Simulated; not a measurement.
The cell below belongs to a search over invented structures; it isn't taken from experiment.

Input and command of a plane-wave DFT calculation:

```yaml
crystal:
  lattice:
    - [5.8995046092, 0.0, 0.0]
    - [-2.9497523046, 5.1091208613, 0.0]
    - [0.0, 0.0, 4.860224977]
  atoms:
    - { symbol: V, position: [0.3333333333, 0.6666666667, 0.3806826199] }
    - { symbol: V, position: [0.6666666667, 0.3333333333, 0.3806826199] }
    - { symbol: O, position: [0.3333333333, 0.6666666667, 0.0541274032] }
    - { symbol: O, position: [0.0, 0.5, 0.4897980747] }
    - { symbol: O, position: [0.5, 0.5, 0.4897980747] }
    - { symbol: O, position: [0.5, 0.0, 0.4897980747] }
    - { symbol: O, position: [0.6666666667, 0.3333333333, 0.0541274032] }
basis:
  ecutwfc: 420
kpoints:
  mp_grid: { grid: [6, 6, 6] }
hamiltonian:
  xc: pbe
scf:
  occupations: { method: fixed }
output:
  forces: true
  stress: true
  eigenvalues: true
relax:
  adjacent_minimum: "off"
  f_tol: 0.001
  max_steps: 60
  cell: { stress_tol: 0.01 }
```

```bash
dft run input.yaml --threads 1 --pin off --max-ram 2560MiB --backend cpu --events-out ev --progress --plain --runs-dir out
```

Processor: Arm Neoverse V2, 1 thread, on a host shared with other jobs.

Problem. Estimate time, memory and problem size.

Solution. About 2.7 min, peak memory 0.4 GiB. It solves 35 bands at 28 k points (after reduction by symmetry) with about 2837 plane waves (on the last cell), in 96 SCF iterations over 13 ionic steps.
